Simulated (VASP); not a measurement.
## K: single point with BLYP

The system is K.

```
CELL_PARAMETERS angstrom
-3.09737 2.55358 2.24986
2.55358 -3.09737 2.24986
5.66808 5.66808 -3.24581
ATOMIC_POSITIONS crystal
K 0.95925 0.04075 0.00000
K 0.79075 0.20925 0.50000
```

This isn't the form of K at room conditions, which is bcc.

- Program: VASP 6.6.1
- Task: single point
- Functional: BLYP
- Potentials or basis: VASP PAW PBE potentials, release 64 (K_sv)
- Cutoff: 520 eV
- k mesh: 10 × 10 × 5
- Occupations: fermi-dirac, width 0.1 eV
- Spin: no spin polarisation

```
Pressure               : 0.5 GPa
Band gap on the k mesh : none (metal or under the smearing width)
```

Levels at points of the mesh, in eV from the Fermi level:
```csv
k point,band 7,band 8,band 9,band 10,band 11,band 12
"(0.00, 0.00, 0.00)",-15.74,-15.73,-2.29,0.30,0.75,3.89
"(0.50, 0.00, 0.00)",-15.76,-15.76,0.58,0.58,0.98,0.98
"(0.50, 0.50, 0.00)",-15.76,-15.75,0.03,0.29,1.64,1.90
```

Wall time 4 min on 1 thread of AMD EPYC 9R14 (Zen 4), with other jobs on the host, peak memory 0.39 GiB.

Caveat: the PAW data sets were made with another functional, which shifts forces and pressure a little.
